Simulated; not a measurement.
Theory: DFT PBE, scalar-relativistic, plane waves, PAW. All cells share a 420 eV cutoff and Γ-centred k meshes spaced at most about 0.3 Å⁻¹ (2π included). No spin polarisation in the final relaxations.

All energies are static (0 K, no zero-point motion).

Compare these two cells of NaHF2, each relaxed at this level.

1.

```
CELL_PARAMETERS angstrom
3.40545 0.00000 0.00000
-1.70272 2.94920 0.00000
0.00000 0.00000 4.67463
ATOMIC_POSITIONS crystal
Na 0.00000 0.00000 0.80668
H 0.66667 0.33333 0.29089
F 0.33333 0.66667 0.02815
F 0.66667 0.33333 0.49517
```

2.

```
CELL_PARAMETERS angstrom
3.52900 0.00000 0.00000
-1.76450 3.05621 0.00000
0.00000 0.00000 9.26013
ATOMIC_POSITIONS crystal
Na 0.00000 0.00000 0.00000
Na 0.00000 0.00000 0.50000
H 0.33333 0.66667 0.25000
H 0.66667 0.33333 0.75000
F 0.66667 0.33333 0.87386
F 0.33333 0.66667 0.37386
F 0.33333 0.66667 0.12614
F 0.66667 0.33333 0.62614
```

**Question.** Which is lower in energy, and by how much?

**Answer.** Cell 2 is lower, by 194 meV/atom. Cell 1 has space group P3m1 (No. 156), 11.7 Å³/atom and a gap of 5.21 eV on its mesh; cell 2 has space group P6_3/mmc (No. 194), 12.5 Å³/atom and a gap of 6.81 eV. Counting F or H atoms around Na (for each partner element, those within 1.25 times its shortest distance or 1.15 times the sum of covalent radii, where it is the nearest in units of that sum or under 1.3), cell 1 and cell 2 both have Na 6. Both come from invented guesses. The part of the Crystallography Open Database at hand lists NaHF2 in space group No. 166, which no cell shown has.

No dispersion correction is applied, so the spacing and binding between layers, chains or molecules are poorly described (P3m1), and this can change margins and order among such cells. Kohn–Sham gaps at this level usually fall short of measured ones. With hydrogen, zero-point motion can shift such differences by 10 meV/atom or more. Cells relaxed within their symmetry can be saddle points.

Two of the runs behind this (PBE cell relaxation; inputs of 4 to 8 atoms) needed 17 s of wall time each, on one thread of Intel Xeon Platinum 8488C (Sapphire Rapids). Launch command: `dft run input.yaml --threads 1 --pin off --max-ram 2560MiB --backend cpu --events-out ev --progress --plain --runs-dir out`. The hosts were shared, so the times are rough. The program was a development build.
